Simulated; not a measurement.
**H started in the widest void in cubic perovskite SrHfO3, 41 atoms, charge 0**

All numbers come from an electronic-structure code (PAW, plane waves, no spin–orbit coupling) at the single k point (¼, ¼, ¼) without its symmetry partners. The atoms were relaxed with PBEsol in a fixed cell; other functionals are single points on those atoms unless said otherwise. The valence top and gap of the host come from its small cell on a dense mesh, with the band extrema sought between the mesh points, lined up by the mean potential, PBEsol gap 3.72 eV, HSE06 gap 5.38 eV.

Relaxed structure:

```cif
data_structure
_symmetry_space_group_name_H-M 'P 1'
_symmetry_Int_Tables_number 1
_cell_length_a 8.2111
_cell_length_b 8.2111
_cell_length_c 8.2111
_cell_angle_alpha 90.000
_cell_angle_beta 90.000
_cell_angle_gamma 90.000
_cell_volume 553.62
loop_
_atom_site_label
_atom_site_type_symbol
_atom_site_fract_x
_atom_site_fract_y
_atom_site_fract_z
_atom_site_occupancy
Sr1 Sr 0.99412 0.97676 0.00148 1
Sr2 Sr 0.01023 0.02856 0.50077 1
Sr3 Sr 0.99263 0.49244 0.00130 1
Sr4 Sr 0.00893 0.51031 0.50083 1
Sr5 Sr 0.48611 0.98478 0.00119 1
Sr6 Sr 0.53077 0.01297 0.50087 1
Sr7 Sr 0.48995 0.49066 0.00116 1
Sr8 Sr 0.51592 0.49224 0.50140 1
Hf1 Hf 0.25533 0.24988 0.25078 1
Hf2 Hf 0.25518 0.24959 0.75135 1
Hf3 Hf 0.25035 0.74965 0.25313 1
Hf4 Hf 0.24962 0.74957 0.74985 1
Hf5 Hf 0.75661 0.24907 0.24726 1
Hf6 Hf 0.75651 0.24896 0.75448 1
Hf7 Hf 0.75150 0.74934 0.24957 1
Hf8 Hf 0.75102 0.74942 0.75206 1
O1 O 0.23347 0.29473 0.00111 1
O2 O 0.28708 0.21072 0.50122 1
O3 O 0.27626 0.72124 0.00098 1
O4 O 0.17199 0.77729 0.50140 1
O5 O 0.80215 0.22128 0.00078 1
O6 O 0.72277 0.27236 0.50086 1
O7 O 0.73180 0.79311 0.00049 1
O8 O 0.75995 0.70664 0.50065 1
O9 O 0.00638 0.28419 0.28704 1
O10 O 0.00614 0.28590 0.71500 1
O11 O 0.99993 0.71584 0.21439 1
O12 O 0.99955 0.71346 0.78688 1
O13 O 0.50621 0.21924 0.21800 1
O14 O 0.50610 0.21667 0.78350 1
O15 O 0.50170 0.79270 0.25960 1
O16 O 0.50086 0.79467 0.73967 1
O17 O 0.21914 0.00092 0.21727 1
O18 O 0.21646 0.00096 0.78571 1
O19 O 0.28766 0.50179 0.28831 1
O20 O 0.28942 0.50180 0.71492 1
O21 O 0.78680 0.00000 0.28775 1
O22 O 0.78833 0.99969 0.71363 1
O23 O 0.72059 0.49879 0.21420 1
O24 O 0.71789 0.49864 0.78664 1
H1 H 0.38209 0.74805 0.49813 1
```

Chemical potentials μ are those of reference phases of the elements at zero temperature by the same functional (the usual solids, diamond for C, grey Sn, and the molecules H2, N2, O2, F2, Cl2, Br2 and S8).

| functional | E(defect) − E(host) − Σ nμ + q·E_VBM (eV) | monopole (eV) | alignment (eV) | formation energy at E_F = VBM (eV) | moment (μB) | wall time, shared host |
| --- | --- | --- | --- | --- | --- | --- |
| PBEsol | 1.03 | 0.00 | 0.00 | 1.03 | 1.0 | 2.1 min on 8 threads of Platinum 8259CL (relaxation) |
| HSE06 | 1.50 | 0.00 | 0.00 | 1.50 | 1.0 | 4.2 min on 8 threads of Platinum 8259CL |

HSE06 one-electron levels near the gap (the ten most localised at most), from the host's valence top:

| level (eV) | spin | filling | atoms sharing it | element of the atom with most weight |
| --- | --- | --- | --- | --- |
| 1.13 | up | 1.00 | 4.3 | H |
| 4.12 | down | 0.00 | 4.0 | H |

All elements are taken at their own reference at once; growth conditions shift these energies, within the limits that competing phases set.

The ideal cubic host may itself distort, and that gain is in these energies.

One k point and a cell of this size can leave errors of several tenths of an eV in such numbers.

Hardware used for the timed run behind this: one NVIDIA GB200 GPU, with 8 threads of Arm Neoverse V2. The machine was shared, and the program was a development build.
